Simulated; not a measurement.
All numbers below come from an electronic-structure code, DFT PBE, scalar-relativistic, plane waves, PAW. Cutoff 420 eV, Γ-centred meshes of about 0.25 Å⁻¹ or finer for metals and 0.3 Å⁻¹ for insulators (2π included), Gaussian smearing. Collinear spin where magnetic atoms keep a moment.

These are static total energies at zero pressure.

Two relaxed structures of FeCu2Te3:

A. (ferromagnetic moments up to 2.9 μB)

```yaml
crystal:
  lattice:
    - [4.10579, 0.00000, 0.00000]
    - [-2.05290, 3.55572, 0.00000]
    - [0.00000, 0.00000, 8.98321]
  atoms:
    - { symbol: Fe, position: [0.00000, 0.00000, 0.00000] }
    - { symbol: Cu, position: [0.33333, 0.66667, 0.09023] }
    - { symbol: Cu, position: [0.66667, 0.33333, 0.90977] }
    - { symbol: Te, position: [0.33333, 0.66667, 0.77048] }
    - { symbol: Te, position: [0.66667, 0.33333, 0.22952] }
    - { symbol: Te, position: [0.00000, 0.00000, 0.50000] }
```

B. (ferromagnetic moments up to 2.8 μB)

```yaml
crystal:
  lattice:
    - [4.36146, 0.00000, 0.00000]
    - [-2.18073, 3.77714, 0.00000]
    - [0.00000, 0.00000, 9.19063]
  atoms:
    - { symbol: Fe, position: [0.66667, 0.33333, 0.00000] }
    - { symbol: Cu, position: [0.66667, 0.33333, 0.71991] }
    - { symbol: Cu, position: [0.66667, 0.33333, 0.28009] }
    - { symbol: Te, position: [0.00000, 0.00000, 0.65549] }
    - { symbol: Te, position: [0.00000, 0.00000, 0.34451] }
    - { symbol: Te, position: [0.33333, 0.66667, 0.00000] }
```

Task: Which is lower in energy, and by how much?

Result: B is lower, by 45 meV/atom. A has space group P-3m1 (No. 164), 21.9 Å³/atom and no gap on its mesh; B has space group P-6m2 (No. 187), 25.2 Å³/atom and no gap. Counting Te atoms around Cu and Fe (those within 1.25 times the shortest such distance or 1.15 times the sum of covalent radii), A has Fe 6, Cu 4 and B has Fe 3, Cu 3. B holds Te–Te pairs (shortest 2.86 Å); in A the shortest Te–Te distance is 3.39 Å, near bonding range too. The lower one is the more open, so pressure narrows the difference. Even the lower one lies +0.17 eV/atom against the reference forms of the elements (uncorrected), so neither is stable at this level. Both come from trial cells of a structure search.

Spin–orbit coupling, which can matter for Te, is left out. The magnetic state reached may not be the lowest. Cells relaxed within their symmetry can be saddle points. Some structure types and database cells were kept out of the candidates from the start, so a known form may be missing.

Of two of the runs behind this (PBE cell relaxation; inputs of 6 atoms), the shorter took 2 min of wall time and the longer 11 min, on 1 to 4 threads of Arm Neoverse V1. Launch command of the longer: `dft run input.yaml --threads 1 --pin off --max-ram 2560MiB --backend cpu --events-out ev --progress --plain --runs-dir out`. The hosts were shared, so the times are rough. The program was a development build.
